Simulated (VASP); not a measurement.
# SnTe: convergence, molecular dynamics at constant energy

SnTe, Fm-3m (no. 225), 16 atoms in the cell. PBEsol, molecular dynamics; PAW potentials Te, Sn (PBE set). VASP 6.6.1.

Wanted: spread of the conserved energy within 0.5 meV/atom; rise of the mean potential energy above the start within 2 meV/atom; mean pressure within 0.5 GPa.

Ensemble: NVE; Starting temperature (K): 1000.

POSCAR:
```
SnTe
1.0
    0.0000000000      6.3017000000      6.3017000000
    6.3017000000      0.0000000000      6.3017000000
    6.3017000000      6.3017000000      0.0000000000
Te Sn
8 8
Direct
    0.2500000000      0.2500000000      0.2500000000
    0.2500000000      0.2500000000      0.7500000000
    0.2500000000      0.7500000000      0.2500000000
    0.2500000000      0.7500000000      0.7500000000
    0.7500000000      0.2500000000      0.2500000000
    0.7500000000      0.2500000000      0.7500000000
    0.7500000000      0.7500000000      0.2500000000
    0.7500000000      0.7500000000      0.7500000000
    0.0000000000      0.0000000000      0.0000000000
    0.0000000000      0.0000000000      0.5000000000
    0.0000000000      0.5000000000      0.0000000000
    0.0000000000      0.5000000000      0.5000000000
    0.5000000000      0.0000000000      0.0000000000
    0.5000000000      0.0000000000      0.5000000000
    0.5000000000      0.5000000000      0.0000000000
    0.5000000000      0.5000000000      0.5000000000
```

The series start from Time step (fs): 4; Electronic algorithm: Normal; Precision and projection: Accurate, reciprocal space; Electronic threshold (eV): 1e-5. Each series keeps the choices made before it, and each single choice may use up half of a tolerance.

## Time step (fs)

| Time step (fs) | Spread of the conserved energy (meV/atom) | Rise of the mean potential energy above the start (meV/atom) | Mean pressure (GPa) |
|---|---|---|---|
| 12 | 1.02 | 60.9 | 1.37 |
| 8 | 0.46 | 61.5 | 1.37 |
| 6 | 0.25 | 61.8 | 1.37 |
| 4 | 0.09 | 62.1 | 1.38 |
| 2 (reference) | 0.03 | 62.4 | 1.38 |

Chosen: 6, the loosest value from which every tighter one stays within half of the tolerance.

## Electronic algorithm

| Electronic algorithm | Spread of the conserved energy (meV/atom) | Rise of the mean potential energy above the start (meV/atom) | Mean pressure (GPa) | Time (s) |
|---|---|---|---|---|
| Normal | 0.25 | 61.8 | 1.37 | 282 |
| Fast | 0.23 | 61.8 | 1.37 | 326 |
| VeryFast | 0.20 | 61.7 | 1.37 | 334 |
| All | 0.23 | 61.8 | 1.37 | 400 |

Chosen: Normal; no other choice that stays within half of the tolerance saves 30 % of the time.

## Precision and projection

| Precision and projection | Spread of the conserved energy (meV/atom) | Rise of the mean potential energy above the start (meV/atom) | Mean pressure (GPa) |
|---|---|---|---|
| Accurate, reciprocal space | 0.25 | 61.8 | 1.37 |
| Accurate, Auto | 0.26 | 61.8 | 1.37 |
| Normal, Auto | 0.26 | 61.6 | 1.39 |
| Single, Auto | 0.32 | 61.9 | 1.38 |
| Low, On | 2.74 | 57.4 | 1.27 |

Chosen: Accurate, reciprocal space.

## Electronic threshold (eV)

| Electronic threshold (eV) | Spread of the conserved energy (meV/atom) | Rise of the mean potential energy above the start (meV/atom) | Mean pressure (GPa) |
|---|---|---|---|
| 0.001 | 0.31 | 61.8 | 1.37 |
| 0.0001 | 0.26 | 61.8 | 1.37 |
| 1e-5 | 0.25 | 61.8 | 1.37 |
| 1e-6 | 0.23 | 61.8 | 1.37 |
| 1e-7 (reference) | 0.22 | 61.8 | 1.37 |

Chosen: 1e-5.

## All choices together

| Input | Spread of the conserved energy (meV/atom) | Rise of the mean potential energy above the start (meV/atom) | Mean pressure (GPa) |
|---|---|---|---|
| default tags, one k point, 3 fs step (naive) | 0.67 | -141.0 | 10.70 |
| chosen settings | 0.25 | 61.8 | 1.37 |
| reference settings throughout | 0.03 | 62.4 | 1.38 |

The tolerance is met.

## The input

INCAR:
```
SYSTEM = SnTe
GGA = PS
PREC = Accurate
ENCUT = 200
EDIFF = 1E-5
NELMIN = 4
NELM = 60
ALGO = Normal
LREAL = .False.
LASPH = .True.
ISMEAR = 0
SIGMA = 0.05
ISYM = 0
LWAVE = .False.
LCHARG = .False.
IBRION = 0
NSW = 27
POTIM = 6.0
TEBEG = 1000
MDALGO = 1
ANDERSEN_PROB = 0.0
ISIF = 2
RANDOM_SEED = 541544 0 0
KPAR = 4
```

KPOINTS:
```
k-points
0
Monkhorst-Pack
  2 2 2
```

Commands:
```
cat potpaw_PBE.64/Te/POTCAR potpaw_PBE.64/Sn/POTCAR > POTCAR
mpirun -np 4 vasp_std > vasp.out
```

Limits: 162 fs of 16 atoms are too short for converged averages; so short a run can't show a slow drift of the energy; NELMIN = 4 forces that many electronic steps, so a loose EDIFF looks better here than it is.

The chosen input took VASP 6.6.1 282 s on 4 cores (Intel Xeon Platinum 8559C (Emerald Rapids)), a shared host.
